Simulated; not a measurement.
Level of theory: DFT PBE, scalar-relativistic, plane waves, PAW. Several structures of LaF were relaxed, and the powder pattern of one of them was computed from 10° to 70° in 2θ (λ = 1.5406 Å; lines under 1 % are left out).

Cu Kα1 powder pattern (kinematic, no thermal factors).
| 2θ (°) | relative intensity |
| --- | --- |
| 22.52 | 38 |
| 29.73 | 70 |
| 37.61 | 100 |
| 45.98 | 10 |
| 52.75 | 20 |
| 55.71 | 24 |
| 58.06 | 18 |
| 61.73 | 9 |
| 66.58 | 18 |

Task: Which structure gives it?
1. Space group P-6m2 (No. 187), hexagonal, a = 3.468 Å, c = 3.945 Å. Around La lie 6 F at 2.81 Å; around F lie 6 La at 2.81 Å.
2. Space group Fm-3m (No. 225), cubic, a = 5.328 Å. La has 6 F at 2.66 Å; around F lie 6 La at 2.66 Å.
3. Space group P6_3/mmc (No. 194), hexagonal, a = 4.035 Å, c = 5.740 Å. La has 6 F at 2.74 Å; F has 6 La at 2.74 Å and 2 F at 2.87 Å.
4. Space group P4/mmm (No. 123), tetragonal, a = 3.596 Å, c = 3.649 Å. La is surrounded by 4 F at 2.54 Å; F has 4 La at 2.54 Å.

Result: 1. Its strongest line, at 2θ = 37.61°, has d = λ/(2 sin θ) = 2.390 Å and is the (1 0 1) reflection of the conventional P-6m2 cell with a = 3.468 Å, c = 3.945 Å. The others have their strongest lines at 29.0° (2); 29.9° (3); 24.7° (4).

The cells needn't be stable.
